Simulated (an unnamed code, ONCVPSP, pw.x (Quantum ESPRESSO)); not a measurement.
**Equation-of-state test of one ONCV potential (iodine)**

* Element: I
* Generator: ONCVPSP 4.0.1.1 (patched build)
* Type: optimised norm-conserving Vanderbilt (ONCV)
* Functional: PBE
* Relativity: scalar-relativistic
* Frozen core: [Ar] 3d10
* Valence charge: 25
* Reference configuration: 4s2 4p6 4d10 5s2 5p5
* Partial waves: 4s+5s: rc 1.35 bohr, ncon 4, nbas 9, qcut 11 1/bohr, 3 projectors, debl 3.9 Ha; 4p+5p: rc 1.35 bohr, ncon 3, nbas 8, qcut 8.7 1/bohr, 2 projectors; 4d: rc 1.45 bohr, ncon 4, nbas 8, qcut 10.8 1/bohr, 2 projectors, debl 2.6 Ha
* Local potential: polynomial inside 1.20 bohr (lpopt 5, dvloc0 -1 Ha)
* Core correction: Teter function fitted to the true core (icmod 2), fcfact 0.2

Atomic tests: cutoffs needed: 44 Ha and 50 Ha (the cutoffs (Ha) at which the residual kinetic energy of the hardest occupied pseudo-wave falls to 1 and 0.1 mHa per electron); ghost test: no bound ghost flagged; GHOST(+) flags only above 600 eV; largest excitation error: -15 meV (all-electron minus pseudo) for 4s2 4p6 4d10 5s2 5p2, out of 4 test configurations.

Crystal test: sc I in pw.x 7.5, no spin, 10³ k-points, Fermi–Dirac smearing 0.01 Ry, cutoffs 120/480 Ry. The reference is all-electron LAPW (unnamed code) with the same functional, mesh and smearing; V0 and B0 come from Birch–Murnaghan fits to the pressures at five volumes. Errors are pseudo minus all-electron; Δ is the rms difference of the E(V) curves that follow from these fits, minima aligned, over ±6 % about the mean V0. Mesh and smearing are coarse, so the numbers serve the comparison and aren't converged zero-temperature values; the lattice is a test structure that the element need not adopt.

| V (Å³/atom) | P all-electron (GPa) | P pseudo (GPa) |
| --- | --- | --- |
| 39.919 | 1.25 | 1.40 |
| 40.969 | 0.58 | 0.73 |
| 42.020 | 0.01 | 0.16 |
| 43.071 | -0.47 | -0.30 |
| 44.121 | -0.87 | -0.71 |

All-electron: a0 = 3.477 Å (V0 = 42.04 Å³/atom), B0 = 20.8 GPa.

Pseudopotential: mean pressure error (GPa): +0.16; a0 (Å): 3.486; a0 error (%): +0.26; B0 error (%): -5.5; Δ (meV/atom): 1.4.

Task: At the middle volume, how do free energy and pressure move when the wave cutoff is lowered (ecutrho kept at four times it)?

Result:

```json
{"cutoff (Ry)": "54", "shift of F (meV/atom)": "+27914.8", "shift of P (GPa)": "-391.47"}
{"cutoff (Ry)": "72", "shift of F (meV/atom)": "+3469.0", "shift of P (GPa)": "-83.16"}
{"cutoff (Ry)": "96", "shift of F (meV/atom)": "+73.8", "shift of P (GPa)": "-3.60"}
```

Input at the middle volume:

```
&control
  calculation='scf', prefix='x', pseudo_dir='./', outdir='./tmp', tstress=.true., disk_io='none'
/
&system
  ibrav=0, nat=1, ntyp=1, ecutwfc=120, ecutrho=480, nbnd=21,
  occupations='smearing', smearing='fd', degauss=0.01
/
&electrons
  conv_thr=1e-09, mixing_beta=0.4, electron_maxstep=70
/
ATOMIC_SPECIES
I 1.0 I.UPF
CELL_PARAMETERS angstrom
  3.47657831 0.00000000 0.00000000
  0.00000000 3.47657831 0.00000000
  0.00000000 0.00000000 3.47657831
ATOMIC_POSITIONS crystal
I 0.0000 0.0000 0.0000
K_POINTS automatic
10 10 10 0 0 0
```

```bash
pw.x < I.scf.in > I.scf.out
```

Lines of the output:

```
Message from routine setup:
     using ibrav=0 with symmetry is DISCOURAGED, use correct ibrav instead
     lattice parameter (alat)  =       6.5698  a.u.
     unit-cell volume          =     283.5650 (a.u.)^3
     number of electrons       =        25.00
     number of Kohn-Sham states=           21
     kinetic-energy cutoff     =     120.0000  Ry
     charge density cutoff     =     480.0000  Ry
     scf convergence threshold =      1.0E-09
     Exchange-correlation= PBE
     number of k points=    56  Fermi-Dirac smearing, width (Ry)=  0.0100
     iteration #  1     ecut=   120.00 Ry     beta= 0.40
     total energy              =    -625.45234134 Ry
     estimated scf accuracy    <       0.00046764 Ry
     iteration #  2     ecut=   120.00 Ry     beta= 0.40
     total energy              =    -625.45242727 Ry
     estimated scf accuracy    <       0.00014021 Ry
     iteration #  3     ecut=   120.00 Ry     beta= 0.40
     total energy              =    -625.45244359 Ry
     estimated scf accuracy    <       0.00000847 Ry
     iteration #  4     ecut=   120.00 Ry     beta= 0.40
     total energy              =    -625.45244479 Ry
     estimated scf accuracy    <       0.00000017 Ry
     iteration #  5     ecut=   120.00 Ry     beta= 0.40
     total energy              =    -625.45244485 Ry
     estimated scf accuracy    <       0.00000004 Ry
     iteration #  6     ecut=   120.00 Ry     beta= 0.40
     total energy              =    -625.45244485 Ry
     estimated scf accuracy    <          2.0E-09 Ry
     iteration #  7     ecut=   120.00 Ry     beta= 0.40
     the Fermi energy is     6.6041 ev
!    total energy              =    -625.45244485 Ry
     estimated scf accuracy    <          9.9E-11 Ry
     smearing contrib. (-TS)   =      -0.00610331 Ry
     The total energy is F=E-TS. E is the sum of the following terms:
     one-electron contribution =    -511.30494845 Ry
     hartree contribution      =     234.40970909 Ry
     xc contribution           =     -78.63176037 Ry
     ewald contribution        =    -269.91934181 Ry
     convergence has been achieved in   7 iterations
          total   stress  (Ry/bohr**3)                   (kbar)     P=        1.61
     Message from routine punch:
     Nothing written, as per user request (disk_io='none')
```

The run at the middle volume (56 k-points, 7 iterations) took about 40 s on one core of a shared host (Intel(R) Xeon(R) 6975P-C, 192 threads, 378 GiB, load 32).
